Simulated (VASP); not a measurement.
A run of VASP 6.6.1 is set up as follows.

INCAR

```
SYSTEM = C9N
PREC = Accurate
ENCUT = 520
EDIFF = 1E-6
ISMEAR = 0
SIGMA = 0.05
LREAL = Auto
LASPH = .True.
NELM = 100
ALGO = Normal
ISIF = 2
LWAVE = .False.
LCHARG = .False.
GGA = CA
NBANDS = 57
```

Contents of KPOINTS:

```
Automatic mesh
0
Gamma
  2 2 1
  0 0 0
```

Contents of POSCAR:

```
C9N
1.0
    7.3980000000      0.0000000000      0.0000000000
   -3.6990000000      6.4068560000      0.0000000000
    0.0000000000      0.0000000000     11.0000000000
C N
18 2
Direct
    0.0026307441      0.0005110151      0.0875447273
    0.2269363606      0.1126207613      0.0858011818
    0.0029568373      0.3339901818      0.0880827273
    0.2271968590      0.4459308903      0.0859585455
    0.0026554001      0.6672272640      0.0864688182
    0.2268308402      0.7792642756      0.0861960000
    0.3360685886      0.0005043035      0.0853433636
    0.5601433591      0.1125327306      0.0847141818
    0.3363102808      0.3335286449      0.0822878182
    0.5604106502      0.4455558233      0.0793242727
    0.3361736825      0.6673619635      0.0846980909
    0.5601786823      0.7794011603      0.0832416364
    0.6694105421      0.0006037283      0.0856100000
    0.8936204567      0.1126983344      0.0876877273
    0.6695559767      0.3339375819      0.0832774545
    0.8938073284      0.4460090878      0.0863512727
    0.6693699868      0.6671617093      0.0821334545
    0.8934951272      0.7792822252      0.0857600000
    0.3905881663      0.4668297524      0.3118678182
    0.5613965216      0.5623823916      0.3079539091
```

Potentials or basis: VASP PAW LDA potentials, release 64 (C, N).

Run with:

```bash
$ cat potpaw_LDA.64/C/POTCAR potpaw_LDA.64/N/POTCAR > POTCAR
$ mpirun -np 1 vasp_std > vasp.out
```

(1) What does it give for the largest force?

(2) Estimate the band gap on the k mesh.

Answers

(1) 1.549 eV/Å.

(2) 0.18 eV, direct.

Caveat: the k mesh is coarse (spacing up to 0.49 Å⁻¹), so the values aren't converged; the standard files for N, O and F lose accuracy on very short bonds.

Run time: the LDA single point behind this (20 atoms in its input) took 2.4 min (wall time) on one MPI rank of Intel Xeon Platinum 8488C (Sapphire Rapids). The host was shared, so the time is rough.
